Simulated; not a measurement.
Crystal: TePt.

```
Pt Te
1.0
     3.95488    0.00000    0.00000
    -1.97744    3.42502    0.00000
     0.00000    0.00000    3.85976
Pt Te
1 1
Cartesian
  0.0000 0.0000 0.0000
  1.9774 1.1417 1.9299
```

Measurements of this composition are mostly on another form, of space group No. 166.

```yaml
Program: an electronic-structure code
Task: relaxation of cell and atoms
Functional: HSEsol
Potentials_or_basis: built-in PAW
Cutoff: "420 eV (not typed: the program's choice for these potentials)"
k_mesh: 4 × 4 × 4
Occupations: fermi-dirac, width 0.05 eV
Spin: no spin polarisation
```

At the start: volume 26.14 Å³/atom.

Problem. Where does the relaxation end?

Solution. It ends after 6 steps and the volume is 21.33 Å³/atom (-18.4 %); space group P-6m2 (No. 187, to 0.05 Å).

Step by step:
| step | energy change (eV) | largest force (eV/Å) | volume (Å³) |
| --- | --- | --- | --- |
| 1 | 0.0000 | 0.0000 | 52.28 |
| 2 | -0.5362 | 0.0000 | 46.65 |
| 3 | -0.7176 | 0.0000 | 42.44 |
| 4 | -0.7233 | 0.0000 | 42.69 |
| 5 | -0.7244 | 0.0000 | 42.65 |
| 6 | -0.7215 | 0.0000 | 42.65 |

Final structure:
```yaml
crystal:
  lattice:
    - [3.79799, 0.00000, 0.00000]
    - [-1.89899, 3.28916, 0.00000]
    - [0.00000, 0.00000, 3.41425]
  atoms:
    - { symbol: Pt, position: [0.00000, 0.00000, 0.00000] }
    - { symbol: Te, position: [0.66667, 0.33333, 0.50000] }
```

Caveat: the k mesh is coarse (spacing up to 0.46 Å⁻¹), so the values aren't converged, least of all with exact exchange; the volume moved by over 15 %; the plane-wave basis is chosen anew once the cell has moved, so the energies of steps on either side of that aren't comparable; the PAW data sets come from PBE, with cores solved anew for the run's functional, which leaves a small shift of forces and pressure.

Timing: the HSEsol cell relaxation behind this (2 atoms in its input) took 36 s on one NVIDIA H100 GPU, with 2 threads of AMD EPYC 7R13 (Zen 3). The host was shared with other jobs. The program was a development build.
